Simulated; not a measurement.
Method: DFT PBE, scalar-relativistic, plane waves, PAW. Settings: cutoff 420 eV, Γ-centred meshes spaced at most about 0.3 Å⁻¹, and about 0.25 Å⁻¹ or finer for metals (2π included), Gaussian smearing. Spin is collinear in cells that carry moments; the others ran without spin or lost their moments.

These are static total energies at zero pressure.

Question: Order these relaxed structures of Cd3NiO by energy, lowest first, with the energy over the lowest of them.
A.
(no moments)
Space group Pm-3m (No. 221). a = 4.866 Å, b = 4.866 Å, c = 4.866 Å, α = 90.00°, β = 90.00°, γ = 90.00°
```json
{"atom": "Cd", "site": "3c", "symmetry": "4/mm.m", "x": "0.0000", "y": "0.5000", "z": "0.5000"}
{"atom": "Ni", "site": "1b", "symmetry": "m-3m", "x": "0.5000", "y": "0.5000", "z": "0.5000"}
{"atom": "O", "site": "1a", "symmetry": "m-3m", "x": "0.0000", "y": "0.0000", "z": "0.0000"}
```

B.
(parallel moments up to 0.5 μB)
Space group P6/mmm (No. 191). a = 5.832 Å, b = 5.832 Å, c = 3.462 Å, α = 90.00°, β = 90.00°, γ = 120.00°
```tsv
atom	site	symmetry	x	y	z
Cd	3g	mmm	0.5000	0.0000	0.5000
Ni	1b	6/mmm	0.0000	0.0000	0.5000
O	1a	6/mmm	0.0000	0.0000	0.0000
```

C.
(no moments)
Space group Pm-3m (No. 221). a = 4.510 Å, b = 4.510 Å, c = 4.510 Å, α = 90.00°, β = 90.00°, γ = 90.00°
| atom | site | symmetry | x | y | z |
| --- | --- | --- | --- | --- | --- |
| Cd | 3d | 4/mm.m | 0.0000 | 0.5000 | 0.0000 |
| Ni | 1b | m-3m | 0.5000 | 0.5000 | 0.5000 |
| O | 1a | m-3m | 0.0000 | 0.0000 | 0.0000 |

Answer: B (0 meV/atom), C (273 meV/atom), A (723 meV/atom). Forms: B P6/mmm; C antiperovskite type, Pm-3m; A antiperovskite type, Pm-3m. Counting Cd or Ni atoms around O (for each partner element, those within 1.25 times its shortest distance or 1.15 times the sum of covalent radii, where it is the nearest in units of that sum or under 1.3; the shortest distance is added where it is long for a bond): B has O 2; C has O 6; A has O 12 from 3.4 Å. All come from invented guesses.

No Hubbard U is applied to the 3d shell of Ni. Another magnetic order may lie lower. Cells relaxed within their symmetry can be saddle points. Some types were kept out of the candidates beforehand, so the set may lack a known form.
